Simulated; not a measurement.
In HoN (rock salt type) the Ho atom of the primitive cell, with all its periodic images, is moved by 0.02 Å along x.

```xyz
2
Lattice="0.0000 2.4370 2.4370 2.4370 0.0000 2.4370 2.4370 2.4370 0.0000" Properties=species:S:1:pos:R:3 pbc="T T T"
Ho    0.0200    0.0000    0.0000
N     2.4370    2.4370    2.4370
```

Method: PBE, plane waves, all-electron PAW datasets generated for the crystal, point nucleus.

Cutoff 320 eV; k-mesh 8×8×8 Γ-centred; Fermi–Dirac smearing of 0.1 eV; no spin polarisation; no spin–orbit coupling.

Task: What force results, and what does it mean for the zone-centre vibration?

Result: The force on it along the displacement is -0.0531 eV/Å, a force constant of 2.66 eV/Å². The cell stands under a pressure of -2.4 GPa, which shifts the constant from its value at the relaxed volume. With the reduced mass of 12.91 u the zone-centre optical mode lies at 236 cm⁻¹ (7.09 THz) in this finite-step estimate.

```csv
atom,Fx (eV/Å),Fy (eV/Å),Fz (eV/Å)
Ho1,-0.0531,0.0000,0.0000
N2,0.0531,0.0000,0.0000
```

The k-mesh is modest, so these values aren't fully converged in k. The open f shell is treated without spin here, so this is a model state and not the ground state.
